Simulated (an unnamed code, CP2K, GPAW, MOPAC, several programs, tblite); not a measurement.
**Many methods on one cell: SrBr₂ (CdCl2 type)**

SrBr₂ built on the CdCl2 prototype (it has left that coordination), relaxed with r2SCAN+rVV10 in the unnamed code, was computed with several methods. It is cubic, Fm-3m (No. 225); conventional cell a = 7.349 Å, 33.08 Å³ an atom. Around Sr lie 8 Br at 3.18 Å; around Br lie 4 Sr at 3.18 Å. All values are calculated for a non-magnetic cell, which may be hypothetical.

```
Sr Br
1.0
     2.59881    1.50042    4.24184
    -2.59881    1.50042    4.24184
     0.00000   -3.00085    4.24184
Sr Br
1 2
Direct
  0.00000 0.00000 0.00000
  0.25007 0.25007 0.25007
  0.74993 0.74993 0.74993
```

Gaps and times are for a single point on this cell; volume and bulk modulus come from each method's own relaxation or energy curve at fixed shape. Times are rough, from shared hosts (Arm Neoverse V1), and each method has its own mesh and cell size. GFN1-xTB (tblite): levels, charges or heat of formation failed a check of plausibility, so no values are given. PM6 (MOPAC), PM7 (MOPAC), GFN1-xTB (tblite), GFN2-xTB (tblite) treat a cluster of cells at its zone centre, which samples few k points: where these miss a band edge, the gap comes out too large for that reason alone. Gaps from k meshes are read at a limited set of points (mesh, symmetry points, PBE's band edges), so each method's own least gap may be somewhat smaller. xTB and the PM methods were fitted mostly to molecules, and can miss a solid's gap by electronvolts. Minimal bases can be far off for gaps. GLLB-SC's gap includes the derivative discontinuity. d marks a direct gap, i an indirect one (no mark: not told apart), a dash a value that wasn't computed or didn't pass its checks.

```
                              method              kind  gap (eV)  own volume (Å³/atom)  bulk modulus (GPa)  atoms computed  processor time
light PBE (260 eV and a coarse mesh)  light plane-wave    4.28 i                     –                   –               3           1.2 s
                   GFN1-xTB (tblite)     tight binding         –                     –                   –              36               –
                   GFN2-xTB (tblite)     tight binding      5.43                 35.15                  17              36               –
                         PM6 (MOPAC)    semi-empirical      7.39                     –                   –              36               –
                         PM7 (MOPAC)    semi-empirical      8.81                     –                   –              36               –
                                 PBE         semilocal    4.26 i                     –                   –               3           4.1 s
                      PBE/SZV (CP2K)       small basis    3.14 i                     –                   –               3               –
                              r2SCAN         semilocal    4.91 i                     –                   –               3            10 s
                     PBE/DZVP (CP2K)       small basis    4.36 i                 34.98                  28               3               –
              PBE/single zeta (GPAW)       small basis    4.20 i                     –                   –               3               –
                      GLLB-SC (GPAW)   model potential      7.50                     –                   –               3               –
```

Against r2SCAN (4.91 eV) and with closed or daggered gaps left aside, the nearest gap at the points sampled is that of GFN2-xTB (tblite) (+0.52 eV) and the farthest that of PM7 (MOPAC) (+3.90 eV). r2SCAN is only a yardstick of convenience: semilocal gaps usually lie below measured ones, which GLLB-SC and hybrids aim to mend.

The runs are scalar-relativistic, without spin-orbit coupling.
